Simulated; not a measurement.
Relaxing Os2W

Level of theory: DFT PBE, scalar-relativistic, plane waves, PAW. Cutoff 420 eV, Γ-centred k mesh, Gaussian smearing, no spin polarisation in the final step.

The start puts Os2W on the sites of a reported ThCu2 cell (P6/mmm, No. 191), with W in place of Th, Os in place of Cu, at a guessed volume.

```
Os W
1.0
     3.92639    0.00000    0.00000
    -1.96320    3.40036    0.00000
     0.00000    0.00000    3.09978
Os W
2 1
Direct
  0.33333 0.66667 0.50000
  0.66667 0.33333 0.50000
  0.00000 0.00000 0.00000
```

Cell and atoms relax at zero pressure; the relaxation can't lower the symmetry of the start. After a coarse first stage the cell is made exact in the group found at 0.06 Å.

Formation energies are uncorrected and refer to the elements' standard structures at the same level.

Task: Describe the relaxed structure.

Result: It keeps P6/mmm (No. 191). Conventional cell: a = 4.362 Å, c = 2.762 Å. Os has 3 Os at 2.52 Å, 2 Os at 2.76 Å and 6 W at 2.87 Å; around W lie 2 W at 2.76 Å and 12 Os at 2.87 Å.

```cif
data_structure
_symmetry_space_group_name_H-M 'P6/mmm'
_symmetry_Int_Tables_number 191
_cell_length_a 4.3621
_cell_length_b 4.3621
_cell_length_c 2.7616
_cell_angle_alpha 90.000
_cell_angle_beta 90.000
_cell_angle_gamma 120.000
_cell_volume 45.51
loop_
_atom_site_label
_atom_site_type_symbol
_atom_site_symmetry_multiplicity
_atom_site_Wyckoff_symbol
_atom_site_fract_x
_atom_site_fract_y
_atom_site_fract_z
_atom_site_occupancy
Os1 Os 2 d 0.33333 0.66667 0.50000 1
W1 W 1 a 0.00000 0.00000 0.00000 1
```

Task: What are its volume, energy, density and gap?

Result: The volume per atom is 15.17 Å³. The density is 20.59 g/cm³ and the energy over the elements is 0.18 eV/atom. The gap on the 12×12×16 mesh is 0 eV (a metal).

The final run used a 12×12×16 mesh on its 3-atom cell and 0.10 eV smearing. For metals, differences of a few meV/atom aren't resolved. Spin–orbit coupling is left out. A structure relaxed within its symmetry needn't be a true minimum.

Cost: 3 runs of about 1.2 core-minutes in all, on Arm Neoverse V1 (shared hosts).